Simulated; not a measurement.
LuSi2Rh2 with basis.ecutrho_ratio, hamiltonian.xc changed

Computed with a plane-wave PAW code (scalar-relativistic, PAW set soft_2): PBE, no spin polarisation, 420 eV cutoff, k-mesh 12×12×12. These are the settings of the reference run.

Cell:

```cif
data_structure
_symmetry_space_group_name_H-M 'P 1'
_symmetry_Int_Tables_number 1
_cell_length_a 5.7191
_cell_length_b 5.7191
_cell_length_c 5.7191
_cell_angle_alpha 138.750
_cell_angle_beta 138.750
_cell_angle_gamma 59.757
_cell_volume 80.50
loop_
_atom_site_label
_atom_site_type_symbol
_atom_site_fract_x
_atom_site_fract_y
_atom_site_fract_z
_atom_site_occupancy
Lu1 Lu 0.00000 0.00000 0.00000 1
Rh1 Rh 0.75000 0.25000 0.50000 1
Rh2 Rh 0.25000 0.75000 0.50000 1
Si1 Si 0.37978 0.37978 0.00000 1
Si2 Si 0.62022 0.62022 0.00000 1
```

The reference run of this cell is solved again as a single point with these keys changed:

| key | reference run | changed run |
| --- | --- | --- |
| basis.ecutrho_ratio | not typed | 9 |
| hamiltonian.xc | pbe | rpbe |

Question: How far do the results move?

Answer: 

| quantity | reference run | changed run |
| --- | --- | --- |
| pressure (GPa) | 0.0 | 3.1 |
| largest force (eV/Å) | 0.00 | 0.08 |
| gap on the mesh (eV) | 0.00 | 0.00 |

The Hamiltonian isn't the same, so energies aren't compared. It took 8 iterations from the trained starting density.

Caveats: a single point, atoms not relaxed again.

Of two timed runs behind this (inputs of 5 atoms), the shorter took 4.4 s of wall time and the longer 22 s, on 8 threads of Arm Neoverse V2. For example: PBE cell relaxation, 22 s. Launch command: `dft run input.yaml --threads 8 --pin off --max-ram 14336MiB --backend cpu --events-out ev --progress --plain --runs-dir out`. The hosts were shared with other jobs. The program was a development build.
